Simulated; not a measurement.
# YSb: from a trial structure to a relaxed crystal

Theory: DFT PBE, scalar-relativistic, plane waves, PAW. Cutoff 420 eV, Γ-centred k mesh, Gaussian smearing, no spin polarisation in the final step.

YSb was placed on the nickel arsenide structure type (P6_3/mmc, No. 194), with Y in place of Ni, Sb in place of As, at a guessed volume.

```xyz
4
Lattice="4.5165 0.0000 0.0000 -2.2583 3.9114 0.0000 0.0000 0.0000 6.4522" Properties=species:S:1:pos:R:3 pbc="T T T"
Y     0.0000    0.0000    0.0000
Y     0.0000    0.0000    3.2261
Sb    0.0000    2.6076    1.6130
Sb    2.2583    1.3038    4.8391
```

Cell and atoms relax at zero pressure; the relaxation can't lower the symmetry of the start. After a coarse first stage the cell is made exact in the group found at 0.06 Å.

Formation energies are uncorrected and refer to the elements' standard structures at the same level.

Task: What does it relax into?

Result: It keeps P6_3/mmc (No. 194). The result has the nickel arsenide (Y on Ni sites) structure. Conventional cell: a = 4.356 Å, c = 7.488 Å. Around Y lie 6 Sb at 3.14 Å; Sb has 6 Y at 3.14 Å.

```
Y Sb
1.0
     4.35646    0.00000    0.00000
    -2.17823    3.77280    0.00000
     0.00000    0.00000    7.48791
Y Sb
2 2
Direct
  0.00000 0.00000 0.00000
  0.00000 0.00000 0.50000
  0.33333 0.66667 0.25000
  0.66667 0.33333 0.75000
```

Task: What are its volume, energy, density and gap?

Result: The volume per atom is 30.77 Å³. The density is 5.68 g/cm³ and the energy over the elements is -1.11 eV/atom. The gap on the 12×12×6 mesh is 0 eV (a metal).

The final run used a 12×12×6 mesh on its 4-atom cell and 0.10 eV smearing. The k mesh leaves about 4 meV/atom of noise in metals. Spin–orbit coupling is left out. Symmetry constrained the relaxation, so the result can be a saddle point.

Cost: 3 runs of about 1.5 core-minutes in all, on Arm Neoverse V2 (shared hosts).